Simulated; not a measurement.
**Ba$_{2}$CdB$_{2}$: computed properties**

Computed with an electronic-structure code, DFT PBE, scalar-relativistic, plane waves, PAW.

Plane waves to 420 eV, a k mesh through Γ of 12×12×6 on the computed 5-atom cell and Gaussian smearing (0.10 eV); no spin polarisation.

The structure is relaxed at this level of theory with its symmetry kept, and needn't be the ground state of this composition.

```cif
data_structure
_symmetry_space_group_name_H-M 'P-6m2'
_symmetry_Int_Tables_number 187
_cell_length_a 4.1521
_cell_length_b 4.1521
_cell_length_c 8.9567
_cell_angle_alpha 90.000
_cell_angle_beta 90.000
_cell_angle_gamma 120.000
_cell_volume 133.72
loop_
_atom_site_label
_atom_site_type_symbol
_atom_site_symmetry_multiplicity
_atom_site_Wyckoff_symbol
_atom_site_fract_x
_atom_site_fract_y
_atom_site_fract_z
_atom_site_occupancy
Ba1 Ba 2 h 0.33333 0.66667 0.71754 1
Cd1 Cd 1 e 0.66667 0.33333 0.00000 1
B1 B 1 f 0.66667 0.33333 0.50000 1
B2 B 1 a 0.00000 0.00000 0.00000 1
```

**Question.** Formation energy from the elements' standard states (uncorrected)?

**Answer.** +0.748 eV/atom.

**Question.** Kohn–Sham band gap?

**Answer.** none (metal).

**Question.** Density of states at the Fermi level?

**Answer.** 8.0 states/eV per cell.

**Question.** Orbital (Löwdin) character within 0.5 eV of the Fermi level?

**Answer.** B 2p 76 %, unprojected 16 %.

**Question.** Bader charge by site (e)?

**Answer.** Ba (2 in the cell) 1.09, Cd (1 in the cell) -0.12, B (1 in the cell) -1.21, B (1 in the cell) -0.85.

Spin-orbit coupling is left out, which matters for the bands of heavy elements. Spin polarisation was left out, and a magnetic state may lie lower.

Another cell of Ba2CdB2 relaxed alike, in Amm2, lies 0.50 eV/atom lower, so this cell isn't the stable form at this level.

The cell was found from a structure generator's guess, not taken from experiment. Löwdin shares on free-atom orbitals overweight diffuse shells.

Wall time of the runs with 5 atoms in the input, where recorded: PBE single point, 81 s; PBE cell relaxation (2 runs), 2 to 2.1 min each. They ran on one thread of Intel Xeon 6975P-C (Granite Rapids). Launch command: `dft run input.yaml --threads 1 --pin off --max-ram 2560MiB --backend cpu --events-out ev --progress --plain --runs-dir out`. Each time covers all that its run computed. The hosts were shared, and the program was a development build.
